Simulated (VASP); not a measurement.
# GaN in VASP: further runs

The runs below take GaN through single point, with PBE+D3(BJ).

Program: VASP 6.6.1. These are calculated values, not measurements. Logs are shortened: lines on timing, memory, paths and dates and some standing lists are left out, and cuts for length are marked.

### 1 Starting point

The cell holds a slab with vacuum, 2 atoms: a = 3.275 Å, b = 3.275 Å, c = 28.000 Å, α = 90.00°, β = 90.00°, γ = 120.00°.

The cell was built by a generator and needn't be a form met in nature.

### 2 Single point, PBE+D3(BJ)

Input file INCAR:

```
ALGO = Fast ; DIPOL = 0.5 0.5 0.500
EDIFF = 1E-7 ; ENCUT = 520
GGA = PE ; IDIPOL = 3
ISIF = 2 ; ISMEAR = 0
IVDW = 12 ; LASPH = T
LCHARG = F ; LDIPOL = T
LREAL = F ; LWAVE = F
NBANDS = 16 ; NELM = 80
PREC = Accurate ; SIGMA = 0.1
```

Input file KPOINTS:

```
k-points
0
Gamma
  6 6 1
```

Input file POSCAR:

```
GaN
1.0
    3.2753186105      0.0000000000      0.0000000000
   -1.6376593052      2.8365091221      0.0000000000
    0.0000000000      0.0000000000     28.0000000000
Ga N
1 1
Direct
    0.3333333333      0.6666666667      0.5068928571
    0.6666666667      0.3333333333      0.4931071429
```

Potentials or basis: VASP PAW PBE potentials, release 64 (Ga_d, N).

Launch:

```
cat potpaw_PBE.64/Ga_d/POTCAR potpaw_PBE.64/N/POTCAR > POTCAR
mpirun -np 1 vasp_std > vasp.out
```

OUTCAR:

```text
EDIFF = 1E-7
   ENCUT = 520
   GGA = PE
   ISIF = 2
   ISMEAR = 0
   IVDW = 12
   LASPH = T
   LREAL = F
   NELM = 80
   PREC = Accurate
 IVDW          = 12

 ion  position               nearest neighbor table
   1  0.333  0.667  0.507-   2 1.93   2 1.93   2 1.93
   2  0.667  0.333  0.493-   1 1.93   1 1.93   1 1.93

  LATTYP: Found a hexagonal cell.
 ALAT       =     3.2753186105
 C/A-ratio  =     8.5487866464

  Lattice vectors:

 A1 = (   3.2753186105,   0.0000000000,   0.0000000000)
 A2 = (  -1.6376593052,   2.8365091221,   0.0000000000)
 A3 = (   0.0000000000,   0.0000000000,  28.0000000000)

Analysis of symmetry for initial positions (statically):
=====================================================================
 Subroutine PRICEL returns:
 Original cell was already a primitive cell.

 Routine SETGRP: Setting up the symmetry group for a
 hexagonal supercell.

 Subroutine GETGRP returns: Found  6 space group operations
 (whereof  6 operations were pure point group operations)
 out of a pool of 24 trial point group operations.

The static configuration has the point symmetry C_3v.

Analysis of symmetry for dynamics (positions and initial velocities):
=====================================================================
 Subroutine PRICEL returns:
 Original cell was already a primitive cell.

 Routine SETGRP: Setting up the symmetry group for a
 hexagonal supercell.

 Subroutine GETGRP returns: Found  6 space group operations
 (whereof  6 operations were pure point group operations)
 out of a pool of 24 trial point group operations.

The dynamic configuration has the point symmetry C_3v.

 Subroutine INISYM returns: Found  6 space group operations
 (whereof  6 operations are pure point group operations),
 and found     1 'primitive' translations

----------------------------------------------------------------------------------------

                                     Primitive cell

  volume of cell :     260.1332

  direct lattice vectors                    reciprocal lattice vectors
     3.275318610  0.000000000  0.000000000     0.305313809  0.176273010  0.000000000
    -1.637659305  2.836509122  0.000000000     0.000000000  0.352546019  0.000000000
     0.000000000  0.000000000 28.000000000     0.000000000  0.000000000  0.035714286

  length of vectors
     3.275318610  3.275318610 28.000000000     0.352546019  0.352546019  0.035714286

  position of ions in fractional coordinates (direct lattice)
     0.333333333  0.666666667  0.506892857
[... 67 lines left out ...]
   ISYM   =      2    0-nonsym 1-usesym 2-fastsym
   POTIM  = 0.5000    time-step for ionic-motion
   TEBEG  =    0.0;   TEEND  =   0.0 temperature during run
   PSTRESS=    0.0 pullay stress
   NELECT =      18.0000    total number of electrons
   NUPDOWN=      -1.0000    fix difference up-down
   EMIN   =  10.00;   EMAX   =-10.00  energy-range for DOS
   EFERMI =   0.00;   METHOD = LEGACY
   ISMEAR =     0;   SIGMA  =   0.10  broadening in eV -4-tet -1-fermi 0-gaus
   EFERMI_NEDOS =   21; number of points for ismear=-14 and -15
   IALGO  =     68    algorithm
   IMIX   =      4    mixing-type and parameters
     AMIX     =   0.40;   BMIX     =  1.00
     AMIX_MAG =   1.60;   BMIX_MAG =  1.00
  volume/ion in A,a.u.               =     130.07       877.73
  Fermi-wavevector in a.u.,A,eV,Ry     =   0.672100  1.270084  6.145998  0.451718
  Thomas-Fermi vector in A             =   1.748118
   LORBIT       =      0    0 simple, 1 ext, 2 COOP (PROOUT), +10 PAW based schemes
   GGA     = PE    functional components
   LHFCALC =     F    Hartree Fock is set to
   AEXX    =    0.0000 exact exchange contribution
   IVDW    =    12    specifies the selected vdW correction
   LEPSILON=     F    determine dielectric tensor
   LRPA    =     F    only Hartree local field effects (RPA)
 non-spin polarized calculation
 RMM-DIIS sequential band-by-band and
 Gauss-broadening in eV      SIGMA  =   0.10
  energy-cutoff  :      520.00
  volume of cell :      260.13
 maximum number of plane-waves:      7074
   NGX = 13   NGY = 13   NGZ =105

 number of electron      18.0000009 magnetization

 dipolmoment           0.000000      0.000000     -0.101195 electrons x Angstroem

 Free energy of the ion-electron system (eV)
  ---------------------------------------------------
  ext. energy  EPLUGINS =         0.00000000
  ---------------------------------------------------
  free energy    TOTEN  =       -11.11845811 eV

  energy without entropy =      -11.11845811  energy(sigma->0) =      -11.11845811

 E-fermi :  -4.1885     XC(G=0):  -1.5791

 val. band max:       -4.6497329841   @ k =   0.3333   0.3333   0.0000
 cond. band min:      -2.8791921098   @ k =   0.0000   0.0000   0.0000
 fundamental gap:      1.7705408743
 Fermi energy:        -4.1885064530

 k-point     1 :       0.0000    0.0000    0.0000
  band No.  band energies     occupation
      1     -19.3016      2.00000
      2     -17.9296      2.00000
      3     -17.9296      2.00000
      4     -17.7796      2.00000
      5     -17.7796      2.00000
      6     -17.1803      2.00000
[... 110 lines left out ...]
      3     -17.8803      2.00000
      4     -17.8426      2.00000
      5     -17.6856      2.00000
      6     -15.6025      2.00000
[... 8 lines left out ...]
     15       6.0115      0.00000
     16       7.3946      0.00000

------------------------ aborting loop because EDIFF is reached ----------------------------------------

 vacuum level on the upper side and lower side of the slab       (xc-potential included)        -1.013         0.954

 Edisp (eV)   -0.16856

 E8    (eV) :    -0.0716

  FORCE on cell =-STRESS in cart. coord.  units (eV):
  Direction    XX          YY          ZZ          XY          YZ          ZX
  --------------------------------------------------------------------------------------
  -------------------------------------------------------------------------------------
  Total      -2.42411    -2.42411    -0.61818    -0.00000     0.00000     0.00000
  in kB     -14.93027   -14.93027    -3.80744    -0.00000     0.00000     0.00000
  external pressure =      -11.22 kB  Pullay stress =        0.00 kB

 VOLUME and BASIS-vectors are now :
 -----------------------------------------------------------------------------
  energy-cutoff  :      520.00
  volume of cell :      260.13
      direct lattice vectors                 reciprocal lattice vectors
     3.275318610  0.000000000  0.000000000     0.305313809  0.176273010  0.000000000
    -1.637659305  2.836509122  0.000000000     0.000000000  0.352546019  0.000000000
     0.000000000  0.000000000 28.000000000     0.000000000  0.000000000  0.035714286

 POSITION                                       TOTAL-FORCE (eV/Angst)
 -----------------------------------------------------------------------------------
     -0.00000      1.89101     14.19300        -0.000000      0.000000     -1.579608
      1.63766      0.94550     13.80700         0.000000     -0.000000      1.579608
 -----------------------------------------------------------------------------------
    total drift:                               -0.000001     -0.000000      0.000347

  FREE ENERGIE OF THE ION-ELECTRON SYSTEM (eV)
  ---------------------------------------------------
  free  energy   TOTEN  =       -11.2870155397 eV

  energy  without entropy=      -11.2870155397  energy(sigma->0) =      -11.28701554

 vacuum level on the upper side and lower side of the slab        -0.113         1.890
```

OSZICAR:

```text
N       E                     dE             d eps       ncg     rms          rms(c)
DAV:   1     0.972650091854E+02    0.97265E+02   -0.74523E+03   264   0.860E+02
DAV:   2     0.434444054025E+01   -0.92921E+02   -0.87574E+02   280   0.187E+02
DAV:   3    -0.129827035244E+02   -0.17327E+02   -0.17064E+02   296   0.752E+01
[... 17 lines left out ...]
RMM:  21    -0.111184562289E+02   -0.37999E-05   -0.16269E-07   270   0.221E-03    0.270E-04
RMM:  22    -0.111184575626E+02   -0.13336E-05   -0.41591E-08   259   0.155E-03    0.125E-04
RMM:  23    -0.111184578731E+02   -0.31054E-06   -0.13657E-08   253   0.107E-03    0.111E-04
RMM:  24    -0.111184580647E+02   -0.19159E-06   -0.69171E-09   241   0.823E-04    0.590E-05
RMM:  25    -0.111184581125E+02   -0.47812E-07   -0.31588E-09   219   0.570E-04
   1 F= -.11287016E+02 E0= -.11287016E+02  d E =-.180888E-11
```

stdout:

```text
POSCAR found type information on POSCAR GaN
 POSCAR found :  2 types and       2 ions
 scaLAPACK will be used
 LDA part: xc-table for (Slater+PW92), standard interpolation
 POSCAR, INCAR and KPOINTS ok, starting setup
 FFT: planning ... GRIDC
 FFT: planning ... GRID_SOFT
 FFT: planning ... GRID
 WAVECAR not read
 entering main loop
```

Wall time 42 s (1 thread of Intel Xeon 6975P-C (Granite Rapids), shared host); peak memory 0.34 GiB.

Results:

* Free energy: -11.2870 eV
* Largest force: 1.580 eV/Å
* Band gap on the k mesh: 1.77 eV, indirect (least direct gap 1.90 eV)
* Dispersion energy per atom: -0.084 eV

Forces on the atoms (eV/Å):
```
Ga   0.000  0.000 -1.580
N    0.000  0.000  1.580
```

### 3 Single point, PBE+D3(BJ)

This run uses another cell than the first one, of 124.67 Å³/atom, 0.959 times its volume.

Input file INCAR:

```
  PREC = Accurate
  ENCUT = 520
  EDIFF = 1E-6
  ISMEAR = 0
  SIGMA = 0.02
  LREAL = F
  LASPH = T
  NELM = 100
  ALGO = Normal
  ISIF = 2
  LWAVE = F
  LCHARG = T
  LDIPOL = T
  IDIPOL = 3
  DIPOL = 0.5 0.5 0.500
  GGA = PE
  IVDW = 12
  LELF = T
  LVHAR = T
  LVACPOTAV = T
  NBANDS = 16
```

Input file KPOINTS:

```
Automatic mesh
0
Gamma
  12 12 1
```

Input file POSCAR:

```
GaN
1.0
    3.2066588448      0.0000000000      0.0000000000
   -1.6033294224      2.7770480208      0.0000000000
    0.0000000000      0.0000000000     28.0000000000
Ga N
1 1
Direct
    0.3333333333      0.6666666667      0.5000000000
    0.6666666667      0.3333333333      0.5000000000
```

Potentials or basis: VASP PAW PBE potentials, release 64 (Ga_d, N).

Launch:

```
cat potpaw_PBE.64/Ga_d/POTCAR potpaw_PBE.64/N/POTCAR > POTCAR
mpirun -np 1 vasp_std > vasp.out
```

Run time: 1.8 min. Hardware: 1 thread of Intel Xeon Platinum 8488C (Sapphire Rapids), shared host; peak memory 0.36 GiB.

It converged, with:

```
Free energy                            : -11.6315 eV
Band gap on the k mesh                 : 2.19 eV, indirect (least direct gap 2.48 eV)
Dispersion energy per atom             : -0.089 eV
Ionisation potential of the upper face : 5.30 eV
```

Levels at points of the mesh, in eV from the valence-band top:
```csv
k point,band 7,band 8,band 9,band 10,band 11,band 12
"(0.00, 0.00, 0.00)",-2.59,-0.30,-0.30,2.19,4.77,5.13
"(0.50, 0.00, 0.00)",-6.09,-2.09,-0.34,4.76,5.26,8.27
```

PBE gaps usually lie below the measured ones, often by a third to a half.

### 4 Single point, PBE+D3(BJ)

This run uses another cell than the first one, of 124.67 Å³/atom, 0.959 times its volume.

Input file INCAR:

```
SYSTEM = GaN
  ALGO = Fast
  DIPOL = 0.5 0.5 0.500
  EDIFF = 1E-7
  ENCUT = 520
  GGA = PE
  IDIPOL = 3
  ISIF = 2
  ISMEAR = 0
  IVDW = 12
  LASPH = .True.
  LCHARG = .False.
  LDIPOL = .True.
  LREAL = .False.
  LWAVE = .False.
  NBANDS = 16
  NELM = 80
  PREC = Accurate
  SIGMA = 0.02
```

Input file KPOINTS:

```
k-points
0
Gamma
  12 12 1
  0 0 0
```

Input file POSCAR:

```
GaN
1.0
    3.2066588448      0.0000000000      0.0000000000
   -1.6033294224      2.7770480208      0.0000000000
    0.0000000000      0.0000000000     28.0000000000
Ga N
1 1
Direct
    0.3333333333      0.6666666667      0.4999999975
    0.6666666667      0.3333333333      0.5000000025
```

Potentials or basis: VASP PAW PBE potentials, release 64 (Ga_d, N).

Launch:

```
cat potpaw_PBE.64/Ga_d/POTCAR potpaw_PBE.64/N/POTCAR > POTCAR
mpirun -np 1 vasp_std > vasp.out
```

OUTCAR:

```text
SYSTEM = GaN
   EDIFF = 1E-7
   ENCUT = 520
   GGA = PE
   ISIF = 2
   ISMEAR = 0
   IVDW = 12
   LASPH = .True.
   LREAL = .False.
   NELM = 80
   PREC = Accurate
 IVDW          = 12

 ion  position               nearest neighbor table
   1  0.333  0.667  0.500-   2 1.85   2 1.85   2 1.85
   2  0.667  0.333  0.500-   1 1.85   1 1.85   1 1.85

  LATTYP: Found a hexagonal cell.
 ALAT       =     3.2066588448
 C/A-ratio  =     8.7318300309

  Lattice vectors:

 A1 = (   3.2066588448,   0.0000000000,   0.0000000000)
 A2 = (  -1.6033294224,   2.7770480208,   0.0000000000)
 A3 = (   0.0000000000,   0.0000000000,  28.0000000000)

Analysis of symmetry for initial positions (statically):
=====================================================================
 Subroutine PRICEL returns:
 Original cell was already a primitive cell.

 Routine SETGRP: Setting up the symmetry group for a
 hexagonal supercell.

 Subroutine GETGRP returns: Found 12 space group operations
 (whereof 12 operations were pure point group operations)
 out of a pool of 24 trial point group operations.

[... 166 lines left out ...]
 cond. band min:      -2.1705464528   @ k =   0.0000   0.0000   0.0000
 fundamental gap:      2.1862687863
 Fermi energy:        -4.2324340412

 k-point     1 :       0.0000    0.0000    0.0000
  band No.  band energies     occupation
      1     -19.6392      2.00000
      2     -17.7137      2.00000
      3     -17.7137      2.00000
      4     -17.4705      2.00000
      5     -17.4705      2.00000
      6     -16.8019      2.00000
[... 338 lines left out ...]
      3     -17.5750      2.00000
      4     -17.5233      2.00000
      5     -17.4094      2.00000
      6     -15.2584      2.00000
[... 8 lines left out ...]
     15       6.7792      0.00000
     16       7.1902      0.00000

------------------------ aborting loop because EDIFF is reached ----------------------------------------

 vacuum level on the upper side and lower side of the slab       (xc-potential included)        -0.010        -0.010

 Edisp (eV)   -0.17703

 E8    (eV) :    -0.0752

  FORCE on cell =-STRESS in cart. coord.  units (eV):
  Direction    XX          YY          ZZ          XY          YZ          ZX
  --------------------------------------------------------------------------------------
  -------------------------------------------------------------------------------------
  Total      -0.05874    -0.05874    -0.01154     0.00000    -0.00000     0.00000
  in kB      -0.37745    -0.37745    -0.07415     0.00000    -0.00000     0.00000
  external pressure =       -0.28 kB  Pullay stress =        0.00 kB

 VOLUME and BASIS-vectors are now :
 -----------------------------------------------------------------------------
  energy-cutoff  :      520.00
  volume of cell :      249.34
      direct lattice vectors                 reciprocal lattice vectors
     3.206658845  0.000000000  0.000000000     0.311851073  0.180047301  0.000000000
    -1.603329422  2.777048021  0.000000000     0.000000000  0.360094601  0.000000000
     0.000000000  0.000000000 28.000000000     0.000000000  0.000000000  0.035714286

 POSITION                                       TOTAL-FORCE (eV/Angst)
 -----------------------------------------------------------------------------------
     -0.00000      1.85137     14.00000         0.000000     -0.000000      0.000000
      1.60333      0.92568     14.00000        -0.000000      0.000000      0.000000
 -----------------------------------------------------------------------------------
    total drift:                                0.000005     -0.000003     -0.000036

  FREE ENERGIE OF THE ION-ELECTRON SYSTEM (eV)
  ---------------------------------------------------
  free  energy   TOTEN  =       -11.6314893620 eV

  energy  without entropy=      -11.6314893620  energy(sigma->0) =      -11.63148936

 vacuum level on the upper side and lower side of the slab         0.927         0.927
```

OSZICAR:

```text
N       E                     dE             d eps       ncg     rms          rms(c)
DAV:   1     0.105200659643E+03    0.10520E+03   -0.76460E+03   672   0.876E+02
DAV:   2     0.492627895650E+01   -0.10027E+03   -0.92482E+02   808   0.191E+02
DAV:   3    -0.136861090795E+02   -0.18612E+02   -0.18397E+02   768   0.809E+01
[... 17 lines left out ...]
RMM:  21    -0.114544589257E+02   -0.43757E-05   -0.75544E-07   825   0.445E-03    0.162E-03
RMM:  22    -0.114544594061E+02   -0.48034E-06   -0.20384E-07   769   0.332E-03    0.911E-05
RMM:  23    -0.114544597002E+02   -0.29413E-06   -0.35107E-08   676   0.144E-03    0.120E-04
RMM:  24    -0.114544598331E+02   -0.13292E-06   -0.11652E-08   642   0.927E-04    0.935E-05
RMM:  25    -0.114544598763E+02   -0.43213E-07   -0.41372E-09   625   0.712E-04
   1 F= -.11631489E+02 E0= -.11631489E+02  d E =-.250059E-20
```

stdout:

```text
POSCAR found type information on POSCAR GaN
 POSCAR found :  2 types and       2 ions
 scaLAPACK will be used
 LDA part: xc-table for (Slater+PW92), standard interpolation
 POSCAR, INCAR and KPOINTS ok, starting setup
 FFT: planning ... GRIDC
 FFT: planning ... GRID_SOFT
 FFT: planning ... GRID
 WAVECAR not read
 entering main loop
```

Wall time 1.9 min (1 thread of Intel Xeon Platinum 8488C (Sapphire Rapids), shared host); peak memory 0.37 GiB.

What came out:

```yaml
Free_energy: -11.6315 eV
Band_gap_on_the_k_mesh: 2.19 eV, indirect (least direct gap 2.48 eV)
Dispersion_energy_per_atom: -0.089 eV
```

Levels at points of the mesh, in eV from the valence-band top:
| k point | band 5 | band 6 | band 7 | band 8 | band 9 | band 10 | band 11 | band 12 | band 13 | band 14 |
| --- | --- | --- | --- | --- | --- | --- | --- | --- | --- | --- |
| (0.00, 0.00, 0.00) | -13.11 | -12.45 | -2.59 | -0.30 | -0.30 | 2.19 | 4.77 | 5.13 | 5.43 | 5.64 |
| (0.50, 0.00, 0.00) | -13.05 | -11.27 | -6.09 | -2.09 | -0.34 | 4.76 | 5.26 | 8.27 | 9.25 | 9.51 |

PBE gaps usually lie below the measured ones, often by a third to a half.
